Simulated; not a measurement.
# CdS under strain — 33S nuclear quadrupole resonance

Cell: an entry of the Crystallography Open Database (COD), relaxed with PBE at fixed cell and then changed (z compressed by 3 %, ions relaxed).

```
Cd S
1.0
     4.15000    0.00000    0.00000
    -2.07500    3.59401    0.00000
     0.00000    0.00000    6.53489
Cd S
2 2
Direct
  0.33333 0.66667 0.99510
  0.66667 0.33333 0.49510
  0.33333 0.66667 0.37990
  0.66667 0.33333 0.87990
```

Atom numbers follow the list; atoms alike are taken as one site, whose name carries the number of the first.

The numbers come from a DFT calculation (PBE, plane waves and PAW, scalar-relativistic, 420 eV cutoff, Γ-centred 12×12×7 k-points, Fermi–Dirac smearing 0.02 eV).

33S: I = 3/2, Q = -69.40 mb (year-2017 value). Static lattice, zero field.

(1) At which frequencies do the 33S NQR lines lie?

Answers

(1) For I = 3/2 there is one line, ν = (|C_Q|/2)(1 + η²/3)^½.

```
site  atoms  V_zz (10²¹ V/m²)  C_Q (MHz)     η  line frequencies (MHz)
   S   3, 4             -1.06       1.77  0.00                   0.887
```

An axis of threefold or higher order runs through S, so V_zz lies along it and η is zero.

Without spin–orbit coupling (the program notes it for Cd) the gradients can shift by some per cent, and by up to a factor of two, as the program warns.

The run behind this (4 atoms in its input) took 26 s on one thread of AMD EPYC 9R14 (Zen 4), with a peak memory of 0.58 GiB. The command was `dft run input.yaml --threads 1 --pin off --max-ram 3072MiB --backend cpu --events-out ev --progress --plain --runs-dir out`. The host was shared, so the time is rough. The program was a development build.
